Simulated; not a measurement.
# GeF2: a closer look at a trial structure

The task, for GeF2: see whether it has a gap, which orbitals make up the states near it and how charge is shared.

Computed with an electronic-structure code (DFT PBE, scalar-relativistic, plane waves, PAW, unless a step's input says otherwise).

3 further runs of the same task are left out: 1 that didn't finish, 2 set aside as unsound or not needed.

## 1. The structure to begin with

Symmetry: Pmmm, No. 47, orthorhombic system. Conventional cell: a = 2.848 Å, b = 3.020 Å, c = 6.752 Å, α = 90.00°, β = 90.00°, γ = 90.00°. Ge (site symmetry mmm) is surrounded by 2 F at 1.78 Å. Around F (site symmetry mm2) lie 1 Ge at 1.78 Å.

Structure file:

```
Ge F
1.0
     2.84755    0.00000    0.00000
     0.00000    3.02037    0.00000
     0.00000    0.00000    6.75162
Ge F
1 2
Direct
  0.50000 0.00000 0.00000
  0.50000 0.00000 0.73579
  0.50000 0.00000 0.26421
```

The cell was relaxed beforehand at this level, from a generated guess; it is a trial structure. At a tolerance of 0.05 Å it has space group Pmmm (No. 47); it has 19.36 Å³/atom, an uncorrected energy of -1.28 eV/atom over the elements.

## 2. Electronic structure at the relaxed geometry

File input.yaml:

```yaml
crystal:
  lattice:
    - [2.8475525997, 0.0, 0.0]
    - [0.0, 3.0203700502, 0.0]
    - [0.0, 0.0, 6.7516157031]
  atoms:
    - { symbol: Ge, position: [0.5, 0.0, 0.0] }
    - { symbol: F, position: [0.5, 0.0, 0.735786961] }
    - { symbol: F, position: [0.5, 0.0, 0.264213039] }
basis:
  ecutwfc: 420
kpoints:
  mp_grid: { grid: [16, 14, 8] }
  band_path:
    path:
      - [[0.0, 0.0, 0.0], [0.5, 0.0, 0.0], [0.5, 0.5, 0.0], [0.0, 0.5, 0.0], [0.0, 0.0, 0.0], [0.0, 0.0, 0.5], [0.5, 0.0, 0.5], [0.5, 0.5, 0.5], [0.0, 0.5, 0.5], [0.0, 0.0, 0.5]]
      - [[0.5, 0.0, 0.0], [0.5, 0.0, 0.5]]
      - [[0.0, 0.5, 0.0], [0.0, 0.5, 0.5]]
      - [[0.5, 0.5, 0.0], [0.5, 0.5, 0.5]]
    npoints: 14
hamiltonian:
  xc: pbe
scf:
  occupations: { method: gaussian, width: 0.1 }
  n_extra_bands: 7
output:
  forces: true
  stress: true
  eigenvalues: true
  populations: true
  dos: { projected: true, de: 0.02, nscf_kmesh: { grid: [20, 17, 10] } }
  bader: true
  write_density: true
  write_potential: true
  elf: true
  volumetric_format: npy
```

On the command line:

```sh
dft run input.yaml --threads 1 --pin off --max-ram 2048MiB --backend cpu --events-out ev --progress --plain --runs-dir out
```

**Question.** What will these runs give? Wanted: gap; states at the Fermi level; Bader charges.

The runs gave:

| quantity | value |
| --- | --- |
| gap | none (metal) |
| states at the Fermi level | 0.89 per eV per cell |
| Bader charges | Ge +1.18, F -0.59 e |

Bands cross the Fermi level: a metal at this level of theory. Of the projected weight within 0.25 eV of the Fermi level, the largest part is F 2p (47 %) and Ge 4p (34 %). Bader charges reach 1.2 e, so charge transfer in this metal is strong.

Timing: 3 of the runs behind this (inputs of 3 atoms) took 24 s to 4.5 min of wall time each, on one thread of Intel Xeon Platinum 8259CL (Skylake/Cascade Lake). Among them: PBE single point, 75 s; PBE cell relaxation, 4.5 min. The times give a sense of scale, and aren't a controlled comparison. The hosts were shared with other jobs. The program was a development build.
